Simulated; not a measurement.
An input:

```yaml
crystal:
  lattice:
    - [2.6219968936, 0.0, 0.0]
    - [0.0, 2.6219968936, 0.0]
    - [0.0, 0.0, 2.6219968936]
  atoms:
    - { symbol: W, position: [0.0, 0.0, 0.0] }
hamiltonian:
  xc: r2scan
  pseudopotentials:
    kind: paw
    paw:
      W: "pseudopotentials/W.paw"
basis:
  ecutwfc: 500
  fft_grid_basis: typed
kpoints:
  mp_grid: { grid: [20, 20, 20], shift: [0, 0, 0] }
magnetization:
  spin_polarized: false
scf:
  occupations: { method: fermi_dirac, width: 0.1 }
output:
  write_density: true
  write_potential: true
  elf: true
  volumetric_format: npy
```

Terminal output

```
Engine: dft, x86_64-unknown-linux-gnu
Pseudopotentials: kind: paw
Pseudopotential: W, paw, valence charge 14, recommended cutoff 500 eV (meta_gga) 
Functional definition: r2SCAN
  parameter k0 = 0.174
  parameter k1 = 0.065
  parameter a1 = 4.9479
  exchange = r2scan_x(k0 = k0, k1 = k1, a1 = a1)
  correlation = r2scan_c
Crystal: 1 atoms, lattice volume = 18.026 Å³
Basis set: ecut = 500 eV, 461 PW (Γ), exchange–correlation on 80×80×80 points (64 copies of the dense FFT grid, shifted against one another)
Bands: 11, of which v1, the nominal top of the filled ones, is band 7 counted from 1 (6 counted from 0)
Symmetry: 48 space group operations
Space group: Pm-3m (ITA 221), of the structure as read, at distance tolerance 2.6e-5 Å
k-points: 286 of 8000
Non-local potential: W, projectors of the file, l = 0: 3, l = 1: 2, l = 2: 2, l = 3: 1
PAW form: soft (Blöchl's): semilocal exchange-correlation on the pseudo side does not see the compensation charge
PAW frozen core: W, regenerated for the run's functional (the file was generated under x = pbe(κ = 0.804, μ = 0.2195149727645171), c = pbe(β = 0.06672455060314922))
PAW one-centre angular grid: W, 590 points (default); XC on 160 Gauss nodes
Initial density: superposition of atomic densities (neutral atoms: chi_scale 0, normalization atom), corrected by the library's trained network
Initial wavefunctions: pseudopotential atomic-orbital guess
Functional: x = r2scan, c = r2scan; τ floored in thin density (d = 2e-4 eV/Å³)
SCF iter   1: F=—  HF=-10395.738413 eV  |F-HF|=—  |Δ(HF+E_count)|=         —  Δρ=7.71e-3  dr2=3.88e-3  dr2_τ=3.61e-2  ethr=1.77e-3  ⟨swp⟩=5.0  Hψ=19345  notcnv=0
SCF iter   2: F=—  HF=-10395.763148 eV  |F-HF|=—  |Δ(HF+E_count)|=   2.47e-2  Δρ=5.38e-3  dr2=1.94e-3  dr2_τ=2.17e-4  ethr=2.77e-5  ⟨swp⟩=2.2  Hψ=7187  notcnv=0
SCF iter   3: F=—  HF=-10395.764870 eV  |F-HF|=—  |Δ(HF+E_count)|=   1.72e-3  Δρ=6.98e-4  dr2=2.07e-5  dr2_τ=1.87e-5  ethr=1.39e-5  ⟨swp⟩=2.0  Hψ=4238  notcnv=0
SCF iter   4: F=—  HF=-10395.764915 eV  |F-HF|=—  |Δ(HF+E_count)|=   4.48e-5  Δρ=1.19e-4  dr2=9.27e-7  dr2_τ=1.95e-7  ethr=1.48e-7  ⟨swp⟩=2.6  Hψ=4913  notcnv=0
SCF iter   5: F=—  HF=-10395.764919 eV  |F-HF|=—  |Δ(HF+E_count)|=   3.96e-6  Δρ=5.02e-5  dr2=2.41e-7  dr2_τ=9.13e-8  ethr=6.62e-9  ⟨swp⟩=2.2  Hψ=5038  notcnv=0
SCF iter   6: F=-10395.764919 eV  HF=-10395.764919 eV  |F-HF|=8.84e-9  |Δ(HF+E_count)|=   1.88e-7  Δρ=4.34e-6  dr2=9.35e-10  dr2_τ=1.73e-10  ethr=7.14e-10  ⟨swp⟩=4.3  Hψ=11602  notcnv=0
SCF 1 converged in 6 iterations: F = -10395.764919 eV  dr2 = 9.35e-10
SCF converged after 6 iterations
Free energy (F): -10395.764919 eV
Harris-Foulkes:  -10395.764919 eV  (|F-HF|=8.84e-9)
Internal energy: -10395.739047 eV  (E = F + TS)
E sigma→0 (E₀):  -10395.751983 eV
Entropy (-TS):   -0.025871 eV (-25.871 meV/atom)
Fermi energy:    19.332143 eV
--- Per-component energies (eV) ---
  E_band       = -136.962390
  E_kinetic    = 449.619567
  E_local      = -748.426108  (includes V_loc(G=0)·N_el)
  E_nonlocal   = 3.893278
  E_hartree    = 268.201382
  E_xc         = -247.724800
  E_vxc        = -258.313044  (∫ρ·V_xc dr)
  E_paw        = -8593.673809  (= ΣΔE_a)
  E_vpaw       = -133.698236  (= ΣTr[D̂ρ^β])
  E_aug_tail   = -0.000040  (compensation charges beyond the density's cutoff)
  E_vtau       = 13.559295  (kinetic-family band-sum trace: ∫τ·v_τ [+ j·A + Jᵃ·Aᵃ] dr)
  E_ewald      = -1527.040568
  E_core_change = -0.587949  (= ΣΔE_core)
  E_smearing   = -0.025871  (= −TS)
  E_closure    = 0.000000  (closes the sum)
  Σ components = -10395.764919   (vs F -10395.764919, Δ=0.00e0)
--- Band table (eV; the first three rows and the last of 286) ---
  k-point 0: bands = ["-56.6088", "-19.5551", "-19.5551", "-19.5551", "10.2446", "14.5619", "14.5619", "24.4197", "24.4197", "24.4197", "34.9267"]
  k-point 1: bands = ["-56.6060", "-19.5931", "-19.5520", "-19.5520", "10.3322", "14.5845", "14.6540", "24.2731", "24.2731", "24.4294", "34.4266"]
  k-point 2: bands = ["-56.5980", "-19.7023", "-19.5431", "-19.5431", "10.5840", "14.6506", "14.9289", "23.8740", "23.8740", "24.4579", "33.2884"]
  k-point 285: bands = ["-56.2764", "-20.6110", "-20.6110", "-20.6110", "15.2426", "15.2426", "15.2426", "27.1210", "27.2643", "27.2643", "31.5103"]
```

Command:

```sh
dft run input.yaml --threads 1 --pin off --max-ram 3584MiB --backend cpu --events-out ev --progress --plain --runs-dir out
```

On 1 thread of Intel(R) Xeon(R) Platinum 8259CL CPU @ 2.50GHz (Skylake/Cascade Lake) (shared host) this took about 12 s of wall time and 12 s of CPU time.
